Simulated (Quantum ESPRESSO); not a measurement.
# Grüneisen parameters and expansion of ZnO (P6_3mc), part 2 of 9

Aim: how the vibrations of ZnO shift with volume, and the expansion that follows.

Quantum ESPRESSO 7.5; DFT PBE, scalar-relativistic, plane waves, GBRV ultrasoft pseudopotentials.

So far. Step 2 (Probe on a coarse mesh): The start is under 5.0 GPa at this level and looks like an insulator or semiconductor on this mesh.

### 3. Finding the static equilibrium

The vibrations must be taken about the equilibrium of this functional, not about the starting cell, so the structure is relaxed.

Input file relax.in:

```
&control
   calculation = 'vc-relax'
   prefix = 'x'
   outdir = './tmp'
   pseudo_dir = './pseudo'
   tprnfor = .true.
   tstress = .true.
   forc_conv_thr = 2.0d-05
   etot_conv_thr = 1.0d-07
   nstep = 40
/
&system
   ibrav = 0
   nat = 4
   ntyp = 2
   ecutwfc = 45.0
   ecutrho = 270.0
   occupations = 'fixed'
   nbnd = 28
/
&electrons
   conv_thr = 1.0d-11
   mixing_beta = 0.7
   electron_maxstep = 100
/
&ions
/
&cell
   press_conv_thr = 0.1
/
ATOMIC_SPECIES
 Zn     65.3800  Zn.upf
 O      15.9990  O.upf
CELL_PARAMETERS angstrom
     3.249308000    0.000000000    0.000000000
    -1.624654000    2.813983273    0.000000000
     0.000000000    0.000000000    5.205709000
ATOMIC_POSITIONS crystal
 Zn     0.333333333   0.666666667   0.500000000
 Zn     0.666666667   0.333333333   0.000000000
 O      0.666666667   0.333333333   0.379010000
 O      0.333333333   0.666666667   0.879010000
K_POINTS automatic
 9 9 6 0 0 0
```

Started as:

```bash
$ OMP_NUM_THREADS=1 mpirun -n 8 pw.x -nk 8 -in relax.in > relax.out
```

What it wrote:

```text
[banner, memory and clock lines left out]
Program PWSCF v.7.5

     Message from routine setup:
     using ibrav=0 with symmetry is DISCOURAGED, use correct ibrav instead

     G-vector sticks info

     bravais-lattice index     =            0
     lattice parameter (alat)  =       6.1403  a.u.
     unit-cell volume          =     321.2099 (a.u.)^3
     number of atoms/cell      =            4
     number of atomic types    =            2
     number of electrons       =        52.00
     number of Kohn-Sham states=           28
     kinetic-energy cutoff     =      45.0000  Ry
     charge density cutoff     =     270.0000  Ry
     scf convergence threshold =      1.0E-11
     mixing beta               =       0.7000
     number of iterations used =            8  plain     mixing
     energy convergence thresh.=      1.0E-07
     force convergence thresh. =      2.0E-05
     press convergence thresh. =      1.0E-01
     Exchange-correlation= SLA  PW   PBE  PBE
                           (   1   4   3   4   0   0   0)
     nstep                     =           40

     celldm(1)=   6.140302  celldm(2)=   0.000000  celldm(3)=   0.000000
     celldm(4)=   0.000000  celldm(5)=   0.000000  celldm(6)=   0.000000

     crystal axes: (cart. coord. in units of alat)
               a(1) = (   1.000000   0.000000   0.000000 )
               a(2) = (  -0.500000   0.866025   0.000000 )
               a(3) = (   0.000000   0.000000   1.602098 )

     reciprocal axes: (cart. coord. in units 2 pi/alat)
               b(1) = (  1.000000  0.577350 -0.000000 )
               b(2) = (  0.000000  1.154701  0.000000 )
               b(3) = (  0.000000 -0.000000  0.624182 )

     PseudoPot. # 1 for Zn read from file:
     ./pseudo/Zn.upf
     Pseudo is Ultrasoft, Zval = 20.0
     Using radial grid of  943 points,  6 beta functions with:
                l(1) =   0
                l(2) =   0
                l(3) =   1
                l(4) =   1
                l(5) =   2
                l(6) =   2
     Q(r) pseudized with  8 coefficients,  rinner =    1.100   1.100   1.100
                                                       1.100   1.100

     PseudoPot. # 2 for O  read from file:
     ./pseudo/O.upf
     Pseudo is Ultrasoft + core correction, Zval =  6.0
     Using radial grid of  737 points,  5 beta functions with:
                l(1) =   0
                l(2) =   0
                l(3) =   1
                l(4) =   1
                l(5) =   2
     Q(r) pseudized with  8 coefficients,  rinner =    0.900   0.900   0.900
                                                       0.900   0.900

     atomic species   valence    mass     pseudopotential
     Zn               20.00    65.38000     Zn( 1.00)
     O                 6.00    15.99900     O ( 1.00)

     12 Sym. Ops. (no inversion) found ( 6 have fractional translation)

   Cartesian axes

     site n.     atom                  positions (alat units)
         1        Zn     tau(   1) = (  -0.0000000   0.5773503   0.8010489  )
         2        Zn     tau(   2) = (   0.5000000   0.2886751   0.0000000  )
         3        O      tau(   3) = (   0.5000000   0.2886751   0.6072111  )
         4        O      tau(   4) = (  -0.0000000   0.5773503   1.4082599  )

     number of k points=    48
                       cart. coord. in units 2pi/alat
        k(    1) = (   0.0000000   0.0000000   0.0000000), wk =   0.0041152
        k(    2) = (   0.0000000   0.0000000   0.1040303), wk =   0.0082305
        k(    3) = (   0.0000000   0.0000000   0.2080605), wk =   0.0082305
        k(    4) = (   0.0000000   0.0000000  -0.3120908), wk =   0.0041152
        k(    5) = (   0.0000000   0.1283001   0.0000000), wk =   0.0246914
        k(    6) = (   0.0000000   0.1283001   0.1040303), wk =   0.0493827
        k(    7) = (   0.0000000   0.1283001   0.2080605), wk =   0.0493827
        k(    8) = (   0.0000000   0.1283001  -0.3120908), wk =   0.0246914
        k(    9) = (   0.0000000   0.2566001   0.0000000), wk =   0.0246914
        k(   10) = (   0.0000000   0.2566001   0.1040303), wk =   0.0493827
        k(   11) = (   0.0000000   0.2566001   0.2080605), wk =   0.0493827
        k(   12) = (   0.0000000   0.2566001  -0.3120908), wk =   0.0246914
        k(   13) = (   0.0000000   0.3849002   0.0000000), wk =   0.0246914
        k(   14) = (   0.0000000   0.3849002   0.1040303), wk =   0.0493827
        k(   15) = (   0.0000000   0.3849002   0.2080605), wk =   0.0493827
        k(   16) = (   0.0000000   0.3849002  -0.3120908), wk =   0.0246914
[...]
Dense  grid:    24045 G-vectors     FFT dimensions: (  36,  36,  54)

     Smooth grid:    13093 G-vectors     FFT dimensions: (  27,  27,  48)

     Check: negative core charge=   -0.000003

     Initial potential from superposition of free atoms

     starting charge      51.9997, renormalised to      52.0000
     Starting wfcs are   34 randomized atomic wfcs

     per-process dynamical memory:    30.5 Mb

     Self-consistent Calculation

     iteration #  1     ecut=    45.00 Ry     beta= 0.70
     Davidson diagonalization with overlap
     ethr =  1.00E-02,  avg # of iterations =  2.0

     total energy              =    -987.37713697 Ry
     estimated scf accuracy    <       0.89189815 Ry

     iteration #  2     ecut=    45.00 Ry     beta= 0.70
     Davidson diagonalization with overlap
     ethr =  1.72E-03,  avg # of iterations =  3.6

     total energy              =    -987.54736833 Ry
     estimated scf accuracy    <       1.52182069 Ry

     iteration #  3     ecut=    45.00 Ry     beta= 0.70
     Davidson diagonalization with overlap
     ethr =  1.72E-03,  avg # of iterations =  2.0

     total energy              =    -987.82544431 Ry
     estimated scf accuracy    <       0.00880840 Ry

     iteration #  4     ecut=    45.00 Ry     beta= 0.70
     Davidson diagonalization with overlap
     ethr =  1.69E-05,  avg # of iterations =  4.5

     total energy              =    -987.82881875 Ry
     estimated scf accuracy    <       0.00377807 Ry

     iteration #  5     ecut=    45.00 Ry     beta= 0.70
     Davidson diagonalization with overlap
     ethr =  7.27E-06,  avg # of iterations =  2.0

     total energy              =    -987.82918344 Ry
     estimated scf accuracy    <       0.00032324 Ry

     iteration #  6     ecut=    45.00 Ry     beta= 0.70
     Davidson diagonalization with overlap
     ethr =  6.22E-07,  avg # of iterations =  2.0

     total energy              =    -987.82922642 Ry
     estimated scf accuracy    <       0.00000663 Ry

     iteration #  7     ecut=    45.00 Ry     beta= 0.70
[...]
12 Sym. Ops. (no inversion) found ( 6 have fractional translation)

   Cartesian axes

     site n.     atom                  positions (alat units)
         1        Zn     tau(   1) = (  -0.0000000   0.5829432   0.8149561  )
         2        Zn     tau(   2) = (   0.5048436   0.2914716  -0.0000296  )
         3        O      tau(   3) = (   0.5048436   0.2914716   0.6178051  )
         4        O      tau(   4) = (  -0.0000000   0.5829432   1.4327908  )

     number of k points=    48
                       cart. coord. in units 2pi/alat
[...]
k(   41) = (   0.2200901   0.5082764  -0.0000000), wk =   0.0493827
        k(   42) = (   0.2200901   0.5082764   0.1022513), wk =   0.0987654
        k(   43) = (   0.2200901   0.5082764   0.2045026), wk =   0.0987654
        k(   44) = (   0.2200901   0.5082764  -0.3067538), wk =   0.0493827
        k(   45) = (   0.3301352   0.5718110  -0.0000000), wk =   0.0082305
        k(   46) = (   0.3301352   0.5718110   0.1022513), wk =   0.0164609
        k(   47) = (   0.3301352   0.5718110   0.2045026), wk =   0.0164609
        k(   48) = (   0.3301352   0.5718110  -0.3067538), wk =   0.0082305

     Dense  grid:    24977 G-vectors     FFT dimensions: (  36,  36,  54)

     Smooth grid:    13537 G-vectors     FFT dimensions: (  27,  27,  48)

     Check: negative core charge=   -0.000003

     Initial potential from superposition of free atoms

     starting charge      51.9997, renormalised to      52.0000
     Starting wfcs are   34 randomized atomic wfcs

     per-process dynamical memory:    39.7 Mb

     Self-consistent Calculation

[...]
total energy              =    -987.83174369 Ry
[...]
iteration #  7     ecut=    45.00 Ry     beta= 0.70
     Davidson diagonalization with overlap
     ethr =  1.26E-08,  avg # of iterations =  3.1

     total energy              =    -987.83174644 Ry
     estimated scf accuracy    <       0.00000742 Ry

     iteration #  8     ecut=    45.00 Ry     beta= 0.70
     Davidson diagonalization with overlap
     ethr =  1.26E-08,  avg # of iterations =  2.0

     total energy              =    -987.83174758 Ry
     estimated scf accuracy    <       0.00000006 Ry

     iteration #  9     ecut=    45.00 Ry     beta= 0.70
     Davidson diagonalization with overlap
     ethr =  1.17E-10,  avg # of iterations =  3.0

     total energy              =    -987.83174761 Ry
     estimated scf accuracy    <       0.00000002 Ry

     iteration # 10     ecut=    45.00 Ry     beta= 0.70
     Davidson diagonalization with overlap
     ethr =  4.02E-11,  avg # of iterations =  2.0

     total energy              =    -987.83174761 Ry
     estimated scf accuracy    <          4.2E-09 Ry

     iteration # 11     ecut=    45.00 Ry     beta= 0.70
     Davidson diagonalization with overlap
     ethr =  8.12E-12,  avg # of iterations =  2.0

     total energy              =    -987.83174761 Ry
     estimated scf accuracy    <          1.1E-11 Ry

     iteration # 12     ecut=    45.00 Ry     beta= 0.70
     Davidson diagonalization with overlap
     ethr =  1.00E-13,  avg # of iterations =  2.5

     total energy              =    -987.83174761 Ry
     estimated scf accuracy    <          1.6E-11 Ry

     iteration # 13     ecut=    45.00 Ry     beta= 0.70
     Davidson diagonalization with overlap
     ethr =  1.00E-13,  avg # of iterations =  2.0

     total energy              =    -987.83174761 Ry
     estimated scf accuracy    <          5.5E-13 Ry

     iteration # 14     ecut=    45.00 Ry     beta= 0.70
     Davidson diagonalization with overlap
     ethr =  1.00E-13,  avg # of iterations =  1.0

     End of self-consistent calculation

[...]
k =-0.0000-0.0000-0.3068 (  1714 PWs)   bands (ev):

[...]
k = 0.1100 0.5718-0.0000 (  1676 PWs)   bands (ev):

[...]
k = 0.1100 0.5718 0.1023 (  1692 PWs)   bands (ev):

[...]
k = 0.1100 0.5718 0.2045 (  1694 PWs)   bands (ev):

[...]
k = 0.1100 0.5718-0.3068 (  1698 PWs)   bands (ev):

[...]
k = 0.2201 0.3812-0.0000 (  1709 PWs)   bands (ev):

[...]
k = 0.2201 0.3812 0.1023 (  1706 PWs)   bands (ev):

[...]
k = 0.2201 0.3812 0.2045 (  1699 PWs)   bands (ev):

[...]
k = 0.2201 0.3812-0.3068 (  1704 PWs)   bands (ev):

[...]
k = 0.2201 0.5083-0.0000 (  1693 PWs)   bands (ev):

  -115.1670-115.1669 -69.3644 -69.3638 -69.3620 -69.3618 -69.3615 -69.3610
[...]
6.7478   6.9251  14.5805  15.8408

          k = 0.2201 0.5083 0.1023 (  1696 PWs)   bands (ev):

  -115.1670-115.1669 -69.3644 -69.3640 -69.3619 -69.3618 -69.3615 -69.3610
[...]
6.7067   6.9714  14.5708  15.7056

          k = 0.2201 0.5083 0.2045 (  1693 PWs)   bands (ev):

  -115.1670-115.1670 -69.3644 -69.3641 -69.3618 -69.3617 -69.3614 -69.3611
[...]
6.6538   7.1074  14.6401  15.3749

          k = 0.2201 0.5083-0.3068 (  1690 PWs)   bands (ev):

  -115.1670-115.1670 -69.3643 -69.3643 -69.3617 -69.3617 -69.3612 -69.3612
[...]
7.0165   7.0165  14.9351  14.9351

          k = 0.3301 0.5718-0.0000 (  1698 PWs)   bands (ev):

  -115.1670-115.1670 -69.3642 -69.3642 -69.3618 -69.3617 -69.3617 -69.3612
    -8.7400  -8.7400   2.6464   3.0301   3.0301   3.3959   3.6104   3.6104
     3.6835   3.8002   3.8664   3.8664   4.6009   4.7472   4.7472   6.3838
     6.3838   6.5752  15.7209  15.7209

          k = 0.3301 0.5718 0.1023 (  1698 PWs)   bands (ev):

  -115.1670-115.1670 -69.3642 -69.3642 -69.3618 -69.3617 -69.3617 -69.3613
    -8.7377  -8.7377   2.6744   2.9461   2.9461   3.2880   3.5046   3.5046
     3.6991   3.7938   4.0048   4.0048   4.7028   4.7028   4.7702   6.4471
     6.5542   6.5542  15.7607  15.7607

          k = 0.3301 0.5718 0.2045 (  1695 PWs)   bands (ev):

  -115.1670-115.1670 -69.3642 -69.3642 -69.3617 -69.3616 -69.3616 -69.3614
    -8.7332  -8.7332   2.7584   2.7799   2.7799   3.0854   3.4240   3.4240
     3.7243   3.7761   4.1635   4.1635   4.6224   4.6224   5.1657   6.1049
     6.8787   6.8787  15.8916  15.8916

          k = 0.3301 0.5718-0.3068 (  1692 PWs)   bands (ev):

  -115.1669-115.1669 -69.3643 -69.3643 -69.3615 -69.3615 -69.3615 -69.3615
    -8.7309  -8.7309   2.7016   2.7016   2.8979   2.8979   3.4025   3.4025
     3.7512   3.7512   4.2288   4.2288   4.5813   4.5813   5.6441   5.6441
     7.0364   7.0364  16.0289  16.0289

     highest occupied, lowest unoccupied level (ev):     8.2224    8.9816

!    total energy              =    -987.83174761 Ry
     estimated scf accuracy    <          7.5E-15 Ry

     The total energy is the sum of the following terms:
     one-electron contribution =    -816.38413021 Ry
     hartree contribution      =     429.04170277 Ry
     xc contribution           =     -99.17507939 Ry
     ewald contribution        =    -501.31424078 Ry

     convergence has been achieved in  14 iterations

     Forces acting on atoms (cartesian axes, Ry/au):

     atom    1 type  1   force =     0.00000000    0.00000000    0.00000072
     atom    2 type  1   force =     0.00000000    0.00000000    0.00000072
     atom    3 type  2   force =    -0.00000000   -0.00000000   -0.00000072
     atom    4 type  2   force =    -0.00000000   -0.00000000   -0.00000072

     Total force =     0.000001     Total SCF correction =     0.000000

     Computing stress (Cartesian axis) and pressure

          total   stress  (Ry/bohr**3)                   (kbar)     P=       -1.43
  -0.00000890   0.00000000  -0.00000000           -1.31        0.00       -0.00
  -0.00000000  -0.00000890  -0.00000000           -0.00       -1.31       -0.00
   0.00000000   0.00000000  -0.00001133            0.00        0.00       -1.67

     XML data file, charge density, pseudopotentials, collected wavefunctions
```

Run time: 60 s. Hardware: 8 MPI ranks of Arm Neoverse V1, shared host; 8 min of CPU time.

The steps of the relaxation:

| step | energy less that of the first step (eV) | largest force (eV/Å) | volume (Å³) |
| --- | --- | --- | --- |
| 1 | 0.0000 | 0.0725 | 47.60 |
| 2 | -0.0253 | 0.0206 | 48.83 |
| 3 | -0.0279 | 0.0010 | 49.33 |
| 4 | -0.0280 | 0.0054 | 49.38 |
| 5 | -0.0280 | 0.0080 | 49.38 |
| 6 | -0.0280 | 0.0094 | 49.38 |
| 7 | -0.0280 | 0.0074 | 49.37 |
| 8 | -0.0280 | 0.0032 | 49.37 |
| 9 | -0.0280 | 0.0005 | 49.37 |
| 10 | -0.0280 | 0.0000 | 49.37 |
| 11 | -0.0343 | 0.0000 | 49.37 |

| conventional cell, symmetrised | before | after | change |
| --- | --- | --- | --- |
| a (Å) | 3.249 | 3.281 | +1.0 % |
| b (Å) | 3.249 | 3.281 | +1.0 % |
| c (Å) | 5.206 | 5.296 | +1.7 % |
| volume (Å³/atom) | 11.90 | 12.34 | +3.7 % |

Final coordinates:

```xyz
4
Lattice="3.2808 0.0000 0.0000 -1.6404 2.8412 0.0000 0.0000 0.0000 5.2963" Properties=species:S:1:pos:R:3 pbc="T T T"
Zn    0.0000    1.8942    2.6480
Zn    1.6404    0.9471   -0.0001
O     1.6404    0.9471    2.0074
O     0.0000    1.8942    4.6556
```

This step gave:

* volume per atom: 12.34 Å³
* pressure: -0.143 GPa
* gap on the k-mesh: 0.7592 eV

After the last step pw.x solved the final cell once more on a basis chosen for it, which moves the energy without moving the atoms.

[end of part 2 of 9]

[Logs are printed without paths, hosts, clocks, repeated set-up lines and the standing remarks that a program may print on its own settings, such as how far it seeks lower states.]

[Hosts, paths, dates, database ids (printed as entryN), source tags and the programs' standing remarks are cut or masked in the printed files.]

[A step with changed settings may run another functional than the one named; its input shows which.]

[Of the runs on displaced cells, only some may be shown.]
